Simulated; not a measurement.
**CsBr (CsCl type): a single-point run**

The task is a single-point run on CsBr (CsCl type). The structure is shown as the input types it.

Method: DFT, PBE, norm-conserving pseudopotentials, the program's default files, scalar-relativistic.

## 1. The system as given

The structure is cubic, space group Pm-3m (No. 221). The conventional cell has a = 4.388 Å, b = 4.388 Å, c = 4.388 Å, α = 90.00°, β = 90.00°, γ = 90.00°. Cs (site symmetry m-3m) is surrounded by 8 Br at 3.80 Å. Around Br (site symmetry m-3m) lie 8 Cs at 3.80 Å.

As a file:

```xyz
2
Lattice="4.3882 0.0000 0.0000 0.0000 4.3882 0.0000 0.0000 0.0000 4.3882" Properties=species:S:1:pos:R:3 pbc="T T T"
Cs    0.0000    0.0000    0.0000
Br    2.1941    2.1941    2.1941
```

## 2. Running it

Input file input.yaml:

```yaml
crystal:
  lattice:
    - [4.3882232698, 0.0, 0.0]
    - [0.0, 4.3882232698, 0.0]
    - [0.0, 0.0, 4.3882232698]
  atoms:
    - { symbol: Cs, position: [0.0, 0.0, 0.0] }
    - { symbol: Br, position: [0.5, 0.5, 0.5] }
kpoints:
  mp_grid: { grid: [11, 10, 12] }
scf:
  occupations: { method: fermi_dirac, width: 0.1 }
  max_iter: 80
hamiltonian:
  xc: pbe
  pseudopotentials: { kind: nc }
output:
  forces: true
  stress: true
  eigenvalues: true
```

The run is started by

```bash
$ dft run input.yaml --threads 1 --pin off --max-ram 2048MiB --backend cpu --events-out ev --progress --plain --runs-dir out
```

Q: Will this input give a usable result? If not, why, and what should change?

This run ends as converged, with warnings (symmetry narrowed by mesh). Its log warns: «crystal.symmetry: narrowed to the stabiliser of the k-point mesh — unitary ops 48 → 8; excluded 40 operations that carry a point of the 11×10×12 mesh (shift [0, 0 ...»

Look at the input: kpoints.mp_grid.grid is [11, 10, 12]. The risk: uneven k-mesh. It still converged here, which does not make the setting sound.

The test: set kpoints.mp_grid.grid to [11, 11, 11].

Timing: of two timed runs behind this (inputs of 2 atoms), the shorter took 8.8 s of wall time and the longer 40 s, on one thread of Arm Neoverse V1. The hosts were shared, and the program was a development build.
